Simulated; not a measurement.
# BaCr2As2 (I4/mmm): equation of state

An exercise on one series of results from a longer session: the logs are not shown, and one member is left open.

Method: DFT PBE, scalar-relativistic, plane waves, PAW.

Spin polarisation is switched off on purpose; where the compound carries moments, volume, stiffness and gap are then not the real material's.

### The system as given

It takes space group I4/mmm (No. 139, tetragonal). The conventional cell has a = 3.752 Å, b = 3.752 Å, c = 14.330 Å, α = 90.00°, β = 90.00°, γ = 90.00°. Ba (site symmetry 4/mmm) is surrounded by 8 As at 3.33 Å and 4 Ba at 3.75 Å. Around Cr (site symmetry -4m2) lie 4 As at 2.45 Å and 4 Cr at 2.65 Å. As (site symmetry 4mm) is surrounded by 4 Cr at 2.45 Å and 4 Ba at 3.33 Å.

Structure file:

```xyz
5
Lattice="-1.8760 1.8760 7.1648 1.8760 -1.8760 7.1648 1.8760 1.8760 -7.1648" Properties=species:S:1:pos:R:3 pbc="T T T"
Ba    0.0000    0.0000    0.0000
Cr    0.0000    1.8760    3.5824
Cr    1.8760    0.0000    3.5824
As    0.0000    0.0000    5.1539
As    0.0000    0.0000    9.1756
```

This cell comes from an earlier session at PBE: 20.172 Å³/atom at 0.00 GPa, on a 14×14×14 mesh.

Volume factors to run: 0.980, 1.020, 0.960, 1.040.

The first run:

File input.yaml:

```yaml
crystal:
  lattice:
    - [-1.8633769244, 1.8633769244, 7.1166689758]
    - [1.8633769244, -1.8633769244, 7.1166689758]
    - [1.8633769244, 1.8633769244, -7.1166689758]
  atoms:
    - { symbol: Ba, position: [0.0, 0.0, 0.0] }
    - { symbol: Cr, position: [0.75, 0.25, 0.5] }
    - { symbol: Cr, position: [0.25, 0.75, 0.5] }
    - { symbol: As, position: [0.3596703657, 0.3596703657, 0.0] }
    - { symbol: As, position: [0.6403296343, 0.6403296343, 0.0] }
basis:
  ecutwfc: 420
  ecutrho_ratio: 4
kpoints:
  mp_grid: { grid: [14, 14, 14] }
hamiltonian:
  xc: pbe
scf:
  occupations: { method: gaussian, width: 0.05 }
output:
  forces: true
  stress: true
  eigenvalues: true
relax:
  f_tol: 0.01
  max_steps: 40
  cell: { stress_tol: 0.1, fix: [volume] }
```

Command:

```console
$ dft run input.yaml --threads 2 --pin off --max-ram 5120MiB --backend cpu --events-out ev --progress --plain --runs-dir out
```

Among the steps run: Volume × 0.980; Scaling the volume by 1.020; Scaling the volume by 0.960; Volume × 1.040.

One of the session's tables, all rows but one given; the rest of the session is left out.

It belongs to the step «The fit». 

| volume (Å³/atom) | energy (meV/atom) | pressure (GPa) |
| --- | --- | --- |
| 19.365 | 8.69 | 3.60 |
| 19.768 | ? | ? |
| 20.172 | 0.00 | 0.00 |
| 20.575 | 1.94 | -1.51 |
| 20.979 | 7.51 | -2.87 |

Estimate the missing values for volume (Å³/atom) = 19.768.

Worked estimate for «energy (meV/atom)». A straight line through the neighbours (19.365, 8.69) and (20.172, 0.00) gives 8.69 + (0.00 − 8.69) × (19.768 − 19.365) / (20.172 − 19.365) = 4.35; a parabola fitted to 3 rows on both sides gives 2.25.

The run gave: energy (meV/atom): 2.09; pressure (GPa): 1.70. In «energy (meV/atom)» the line misses by +2.26 and the parabola by +0.16.

Run times: 5 of the runs behind this (inputs of 5 atoms) took 3.4 to 5.5 min of wall time each (median 4.4 min), on 2 threads of AMD EPYC (Zen 3). The hosts were shared with other jobs. The program was a development build.
